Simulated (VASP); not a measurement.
# Ge: refit of a machine-learned force field, by ML_MODE

Ge, Fd-3m (no. 227), 64 atoms in the cell. PBE, machine-learned force field (refit); PAW potentials Ge (PBE set).

| ML_MODE | Force error on the training data (meV/Å) | Energy error on the training data (meV/atom) | Training structures | Local reference configurations | Time (s) |
|---|---|---|---|---|---|
| refit | 89.2 | 3.030 | 349 | 1911 | 120 |
| refitbayesian | 91.4 | 2.979 | 349 | 1911 | 46 |

Limits: The training data hold the solid, its melting and the hot liquid, so the errors aren't those of the crystal alone; the errors are on the data that the field was fitted to, not on fresh structures.

## Input of the first row

INCAR:
```
SYSTEM = Ge
  LCHARG = .FALSE.
  LWAVE = .FALSE.
  ML_LMLFF = .TRUE.
  ML_MODE = refit
```

KPOINTS:
```
k-points
0
Gamma
  1 1 1
```

POSCAR:
```
Ge
1.0
   11.3156400000      0.0000000000      0.0000000000
    0.0000000000     11.3156400000      0.0000000000
    0.0000000000      0.0000000000     11.3156400000
Ge
64
Direct
    0.1250000000      0.1250000000      0.1250000000
    0.1250000000      0.1250000000      0.6250000000
    0.1250000000      0.6250000000      0.1250000000
    0.1250000000      0.6250000000      0.6250000000
    0.6250000000      0.1250000000      0.1250000000
    0.6250000000      0.1250000000      0.6250000000
    0.6250000000      0.6250000000      0.1250000000
    0.6250000000      0.6250000000      0.6250000000
    0.2500000000      0.0000000000      0.2500000000
    0.2500000000      0.0000000000      0.7500000000
    0.2500000000      0.5000000000      0.2500000000
    0.2500000000      0.5000000000      0.7500000000
    0.7500000000      0.0000000000      0.2500000000
    0.7500000000      0.0000000000      0.7500000000
    0.7500000000      0.5000000000      0.2500000000
    0.7500000000      0.5000000000      0.7500000000
    0.1250000000      0.3750000000      0.3750000000
    0.1250000000      0.3750000000      0.8750000000
    0.1250000000      0.8750000000      0.3750000000
    0.1250000000      0.8750000000      0.8750000000
    0.6250000000      0.3750000000      0.3750000000
    0.6250000000      0.3750000000      0.8750000000
    0.6250000000      0.8750000000      0.3750000000
    0.6250000000      0.8750000000      0.8750000000
    0.2500000000      0.2500000000      0.0000000000
    0.2500000000      0.2500000000      0.5000000000
    0.2500000000      0.7500000000      0.0000000000
    0.2500000000      0.7500000000      0.5000000000
    0.7500000000      0.2500000000      0.0000000000
    0.7500000000      0.2500000000      0.5000000000
    0.7500000000      0.7500000000      0.0000000000
    0.7500000000      0.7500000000      0.5000000000
    0.3750000000      0.1250000000      0.3750000000
    0.3750000000      0.1250000000      0.8750000000
    0.3750000000      0.6250000000      0.3750000000
    0.3750000000      0.6250000000      0.8750000000
    0.8750000000      0.1250000000      0.3750000000
    0.8750000000      0.1250000000      0.8750000000
    0.8750000000      0.6250000000      0.3750000000
    0.8750000000      0.6250000000      0.8750000000
    0.0000000000      0.0000000000      0.0000000000
    0.0000000000      0.0000000000      0.5000000000
    0.0000000000      0.5000000000      0.0000000000
    0.0000000000      0.5000000000      0.5000000000
    0.5000000000      0.0000000000      0.0000000000
    0.5000000000      0.0000000000      0.5000000000
    0.5000000000      0.5000000000      0.0000000000
    0.5000000000      0.5000000000      0.5000000000
    0.3750000000      0.3750000000      0.1250000000
    0.3750000000      0.3750000000      0.6250000000
    0.3750000000      0.8750000000      0.1250000000
    0.3750000000      0.8750000000      0.6250000000
    0.8750000000      0.3750000000      0.1250000000
    0.8750000000      0.3750000000      0.6250000000
    0.8750000000      0.8750000000      0.1250000000
    0.8750000000      0.8750000000      0.6250000000
    0.0000000000      0.2500000000      0.2500000000
    0.0000000000      0.2500000000      0.7500000000
    0.0000000000      0.7500000000      0.2500000000
    0.0000000000      0.7500000000      0.7500000000
    0.5000000000      0.2500000000      0.2500000000
    0.5000000000      0.2500000000      0.7500000000
    0.5000000000      0.7500000000      0.2500000000
    0.5000000000      0.7500000000      0.7500000000
```

Commands:
```
cat potpaw_PBE.64/Ge/POTCAR > POTCAR
cp ../ML_AB.train ML_AB
mpirun -np 8 vasp_gam > vasp.out
cp ML_FFN ../ML_FF.fit
```

Changes of the last row against the first:
```
- ML_MODE = refit
+ ML_MODE = refitbayesian
- cp ML_FFN ../ML_FF.fit
+ cp ML_FFN ../ML_FF.train2
```

VASP 6.6.1 took 120 s on 8 cores (Intel Xeon Platinum 8488C (Sapphire Rapids)), a shared host.
